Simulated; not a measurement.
The calculation used an electronic-structure code, DFT PBE, scalar-relativistic, plane waves, PAW. All cells share a 420 eV cutoff and Γ-centred k meshes spaced at most about 0.3 Å⁻¹ (about 0.25 or finer for metals, 2π included). No spin polarisation.

All energies are static (0 K, no zero-point motion).

Two forms of BeAs were relaxed alike.

A.

```yaml
crystal:
  lattice:
    - [3.73244, 0.00000, 0.00000]
    - [-1.86622, 3.23239, 0.00000]
    - [0.00000, 0.00000, 4.66888]
  atoms:
    - { symbol: Be, position: [0.00000, 0.00000, 0.00000] }
    - { symbol: Be, position: [0.00000, 0.00000, 0.50000] }
    - { symbol: As, position: [0.33333, 0.66667, 0.25000] }
    - { symbol: As, position: [0.66667, 0.33333, 0.75000] }
```

B.

```yaml
crystal:
  lattice:
    - [2.85213, 0.00000, 0.00000]
    - [0.00000, 3.60954, 0.00000]
    - [0.00000, 0.00000, 7.55655]
  atoms:
    - { symbol: Be, position: [0.00000, 0.00000, 0.97052] }
    - { symbol: Be, position: [0.50000, 0.50000, 0.02948] }
    - { symbol: As, position: [0.50000, 0.00000, 0.22233] }
    - { symbol: As, position: [0.00000, 0.50000, 0.77767] }
```

Question: Which would you expect to be lower, and how large is the difference?

Answer: B is lower, by 71 meV/atom. A has the nickel arsenide type, space group P6_3/mmc (No. 194), 14.1 Å³/atom and no gap on its mesh; B has space group Pmmn (No. 59), 19.4 Å³/atom and no gap. Counting As atoms around Be (those within 1.25 times the shortest such distance or 1.15 times the sum of covalent radii), A has Be 6 and B has Be 4. Origin: A, invented; B, invented, then shaken at random and relaxed again. Checks on B: no imaginary mode at Γ (other wave vectors untested).

No dispersion correction is applied, so the spacing and binding between layers, chains or molecules are poorly described (Pmmn), and this can change margins and order among such cells. Cells relaxed within their symmetry can be saddle points.
